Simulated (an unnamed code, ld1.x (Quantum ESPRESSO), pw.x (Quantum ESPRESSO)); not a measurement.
# zinc (Zn): does the RRKJ potential hold in the solid?

```
Element                 : Zn (Z = 30)
Generator               : ld1.x (Quantum ESPRESSO) 7.5
Type                    : norm-conserving RRKJ (Kleinman–Bylander form)
Functional              : PBE
Relativity              : scalar-relativistic
Frozen core             : [Ar] 3d10
Valence charge          : 2
Reference configuration : 4s1.75 4p0.25
Partial waves           : 4p (bound): rc 2.20 bohr; 4s (bound): rc 2.05 bohr
Local potential         : the s channel
Core correction         : a·sin(br)/r model core, default radius (core density twice the valence density)
rho0                    : 0.001
```

Crystal test: diamond Zn in pw.x 7.5, no spin, 8³ k-points, Fermi–Dirac smearing 0.01 Ry, cutoffs 50/200 Ry. The reference is all-electron LAPW (unnamed code) with the same functional, mesh and smearing; V0 and B0 come from Birch–Murnaghan fits to the pressures at five volumes. Errors are pseudo minus all-electron; Δ is the rms difference of the E(V) curves that follow from these fits, minima aligned, over ±6 % about the mean V0. Mesh and smearing are coarse, so the numbers serve the comparison and aren't converged zero-temperature values; the lattice is a test structure that the element need not adopt.

```tsv
V (Å³/atom)	P all-electron (GPa)	P pseudo (GPa)
23.482	1.53	-4.65
24.100	0.71	-4.86
24.718	0.01	-5.03
25.336	-0.59	-5.16
25.954	-1.10	-5.25
```

All-electron: a0 = 5.826 Å (V0 = 24.72 Å³/atom), B0 = 25.8 GPa.

Pseudopotential: mean pressure error (GPa): -5.10. The pressure does not cross zero within the volumes sampled, so no fit is given. This is a poor potential for the solid.

Question: At the middle volume, how do free energy and pressure move when the wave cutoff is lowered (ecutrho kept at four times it)?

Answer:

```tsv
cutoff (Ry)	shift of F (meV/atom)	shift of P (GPa)
22	+35.2	-0.53
30	+4.7	-0.10
40	+1.7	+0.04
```

Input at the middle volume:

```
&control
  calculation='scf', prefix='x', pseudo_dir='./', outdir='./tmp', tstress=.true., disk_io='low'
/
&system
  ibrav=0, nat=2, ntyp=1, ecutwfc=50, ecutrho=200, nbnd=9,
  occupations='smearing', smearing='fd', degauss=0.01
/
&electrons
  conv_thr=1e-09, mixing_beta=0.4, electron_maxstep=70
/
ATOMIC_SPECIES
Zn 1.0 Zn.UPF
CELL_PARAMETERS angstrom
  0.00000000 2.91298183 2.91298183
  2.91298183 0.00000000 2.91298183
  2.91298183 2.91298183 0.00000000
ATOMIC_POSITIONS crystal
Zn 0.0000 0.0000 0.0000
Zn 0.2500 0.2500 0.2500
K_POINTS automatic
8 8 8 0 0 0
```

```bash
pw.x < Zn.scf.in > Zn.scf.out
```

Lines of the output:

```
Message from routine setup:
     using ibrav=0 with symmetry is DISCOURAGED, use correct ibrav instead
     lattice parameter (alat)  =       7.7849  a.u.
     unit-cell volume          =     333.6107 (a.u.)^3
     number of electrons       =         4.00
     number of Kohn-Sham states=            9
     kinetic-energy cutoff     =      50.0000  Ry
     charge density cutoff     =     200.0000  Ry
     scf convergence threshold =      1.0E-09
     Exchange-correlation= PBE
     number of k points=    29  Fermi-Dirac smearing, width (Ry)=  0.0100
     iteration #  1     ecut=    50.00 Ry     beta= 0.40
     total energy              =      -8.62483039 Ry
     estimated scf accuracy    <       0.00212171 Ry
     iteration #  2     ecut=    50.00 Ry     beta= 0.40
     total energy              =      -8.62493066 Ry
     estimated scf accuracy    <       0.00077866 Ry
     iteration #  3     ecut=    50.00 Ry     beta= 0.40
     total energy              =      -8.62495607 Ry
     estimated scf accuracy    <       0.00000820 Ry
     iteration #  4     ecut=    50.00 Ry     beta= 0.40
     total energy              =      -8.62495695 Ry
     estimated scf accuracy    <       0.00000015 Ry
     iteration #  5     ecut=    50.00 Ry     beta= 0.40
     total energy              =      -8.62495701 Ry
     estimated scf accuracy    <          1.7E-09 Ry
     iteration #  6     ecut=    50.00 Ry     beta= 0.40
     the Fermi energy is     1.0907 ev
!    total energy              =      -8.62495701 Ry
     estimated scf accuracy    <          8.9E-10 Ry
     smearing contrib. (-TS)   =      -0.00399027 Ry
     The total energy is F=E-TS. E is the sum of the following terms:
     one-electron contribution =       1.88487529 Ry
     hartree contribution      =       0.15604127 Ry
     xc contribution           =      -6.74758385 Ry
     ewald contribution        =      -3.91429944 Ry
     convergence has been achieved in   6 iterations
          total   stress  (Ry/bohr**3)                   (kbar)     P=      -50.30
```

The run at the middle volume (29 k-points, 6 iterations) took about 5.8 s on one core of a shared host (Neoverse-V1, 64 threads, 503 GiB, load 14).
